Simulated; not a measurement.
# MoSi2N4: the band gap up the ladder of functionals

One table from this session's results is given with a row withheld; the runs are named, their logs left out.

The runs shown are made with an electronic-structure code. PAW datasets, plane waves. These are computed values for a spin-unpolarised cell that may be hypothetical; none is a measurement.

## The structure to begin with

The cell was relaxed beforehand with r2SCAN.

The sheet's in-plane cell has a = 2.893 Å, b = 2.893 Å (γ = 120.0°), and its outermost atoms lie 6.95 Å apart along the normal. Near Mo stand 6 N at 2.08 Å; near N stand 1 Si at 1.74 Å and 3 Mo at 2.08 Å; near Si stand 4 N at 1.74 Å; near N stand 3 Si at 1.74 Å.

Structure file:

```xyz
7
Lattice="2.8930 0.0000 0.0000 -1.4465 2.5054 0.0000 0.0000 0.0000 37.6741" Properties=species:S:1:pos:R:3 pbc="T T F"
Mo    0.0000    0.0000   13.0000
N     0.0000    1.6703   14.2448
N     0.0000    1.6703   11.7552
Si    0.0000    1.6703   15.9803
Si    0.0000    1.6703   10.0197
N     1.4465    0.8351   16.4757
N     1.4465    0.8351    9.5243
```
Two periodic directions, a and b.

The first run:

Input file input.yaml:

```yaml
crystal:
  lattice:
    - [2.8930381489, 0.0, 0.0]
    - [-1.4465190745, 2.5054445311, 0.0]
    - [0.0, 0.0, 37.6741022888]
  atoms:
    - { symbol: Mo, position: [0.0, 0.0, 0.3450646256] }
    - { symbol: "N", position: [0.3333333333, 0.6666666667, 0.3781067935] }
    - { symbol: "N", position: [0.3333333333, 0.6666666667, 0.3120224577] }
    - { symbol: Si, position: [0.3333333333, 0.6666666667, 0.4241727841] }
    - { symbol: Si, position: [0.3333333333, 0.6666666667, 0.265956467] }
    - { symbol: "N", position: [0.6666666667, 0.3333333333, 0.4373222042] }
    - { symbol: "N", position: [0.6666666667, 0.3333333333, 0.252807047] }
  periodic: [true, true, false]
kpoints:
  mp_grid: { grid: [12, 12, 1] }
  band_path:
    path:
      - [0, 0, 0]
      - [0.5, 0, 0]
      - [0.3333333333333, 0.3333333333333, 0]
      - [0, 0, 0]
    npoints: 10
hamiltonian:
  xc: pbe
scf:
  occupations: { method: fermi_dirac, width: 0.02 }
  n_extra_bands: 5
output:
  forces: true
  stress: true
  eigenvalues: true
  write_density: true
  write_potential: true
  elf: true
  volumetric_format: npy
```

Started as:

```bash
> dft run input.yaml --threads 4 --pin off --max-ram 5529MiB --backend cpu --events-out ev --progress --plain --runs-dir out
```

Steps of the session up to this table: PBE band path; Single point with r2SCAN; HSE06; PBE+SOC; Single point with PBE0.

One table of the session follows, with a row left open; its other results are not shown here.

```
  level  gap (eV)
    PBE      1.80
 r2SCAN      1.89
  HSE06      2.36
PBE+SOC      1.80
   PBE0         ?
```

Q: Estimate the row for PBE0 from the others.

The run gave: gap (eV): 3.05. In the column «gap (eV)» it is the highest.

Meshes: PBE 12×12×1, r2SCAN 12×12×1, HSE06 6×6×1, PBE+SOC 12×12×1, PBE0 6×6×1

Against HSE06, PBE is short by 0.56 eV, at 76 % of it, and r2SCAN 80 %. PBE0 lies 0.68 eV above HSE06, which differs from it by screening the long-range exchange.

Caveats from the session: Warnings in the runs' records: xc potential rough in thin density, stress scf threshold loose, stress exchange threshold loose.

Time and hardware: 5 timed runs behind this (inputs of 7 atoms) took 9.8 to 86 s of wall time each (median 48 s), on 4 threads of Arm Neoverse V1. Among them: PBE band structure, 9.8 s; r2SCAN single point, 14 s; HSE06 single point, 85 s; PBE0 single point, 86 s. Each time covers all that its run computed. The hosts were shared, so the times are rough. The program was a development build.
